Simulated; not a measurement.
# LaTe in the rocksalt structure

Method: PBE with spin–orbit coupling; two-component spinors; PAW, 420 eV, Γ-centred 10×10×10 mesh, 0.05 eV Gaussian smearing; PAW files: the program's generated set soft_2.

```xyz
2
Lattice="0.0000 3.2435 3.2435 3.2435 0.0000 3.2435 3.2435 3.2435 0.0000" Properties=species:S:1:pos:R:3 pbc="T T T"
La    3.2435    3.2435    3.2435
Te    0.0000    0.0000    0.0000
```

The start was a prototype's sites filled with these elements; the Crystallography Open Database holds the compound in this structure.

The run above is the reference. The same cell was run again with other input settings; several of them aren't fit for production, so the rows show the settings' effect and aren't properties of the material.

```tsv
keys changed	outcome	ΔE (meV/atom)	P (GPa)	gap on the mesh (eV)	cell moment (μB)	largest force component (eV/Å)	SCF iterations	rough core-seconds	new warnings
none (reference)	converged	0.0	0.0	metal	0.00 (no moment typed)	0.000	–	–	–
crystal.symmetry: {"detect": false}; scf.n_extra_bands: 8; hamiltonian.xc: "pbe" → "lda"	converged	–	-3.8	metal	0.00 (no moment typed)	0.000	9	230	–
kpoints.mp_grid.grid: [10, 10, 10] → [5, 5, 5]; scf.convergence.dr2_threshold: 1e-09	converged	-3.0	0.0	metal	0.00 (no moment typed)	0.000	10	2.2	stress scf threshold loose
hamiltonian.hubbard: {"sites": [{"species": "La", "l": "f", "u_eff": 4.0}], "double_counting": "fll"}; kpoints.mp_grid.grid: [10, 10, 10] → [12, 12, 12]	converged	–	0.5	metal	0.00 (no moment typed)	0.000	8	18	filled band counts differ across k points
hamiltonian.dispersion: "d3bjatm"; scf.n_extra_bands: 32; scf.algorithm: "direct_min"	converged	–	-2.0	metal	0.00 (no moment typed)	0.000	6	30	–
basis.ecutwfc: 420 → "800 eV"; scf.mixing.preconditioner: "none"	converged	-0.7	0.0	metal	0.00 (no moment typed)	0.000	8	14	–
crystal.symmetry: {"detect": false}	converged	0.0	0.0	metal	0.00 (no moment typed)	0.000	9	180	–
```

ΔE is the energy with the smearing extrapolated to zero. It is left out where the change alters the Hamiltonian or the spin treatment. The varied runs start from atomic densities (corrected by the program's trained start where that serves), with the default search for lower states unless a row changes it.

Task: What happens with these changes: scf.occupations.width: 0.05 → null; scf.occupations.method: "gaussian" → "tetrahedron"?

Result: outcome converged, ΔE (meV/atom) -2.0, P (GPa) 0.0, gap on the mesh (eV) metal, cell moment (μB) 0.00 (no moment typed), largest force component (eV/Å) 0.000, SCF iterations 9, rough core-seconds 9, new warnings band table not solved further; tetrahedron derivatives may miss energy slope.

The pair part of a dispersion correction pulls inward (a three-body part mostly pushes out), and in metals and ionic crystals with large ions it often overbinds.

1 further run (cut off, refused for memory, with changed atoms or starts, or in doubt) is left out.

Hardware used for the timed run behind this: 4 threads of Arm Neoverse V2. The host was shared with other jobs. The program was a development build.
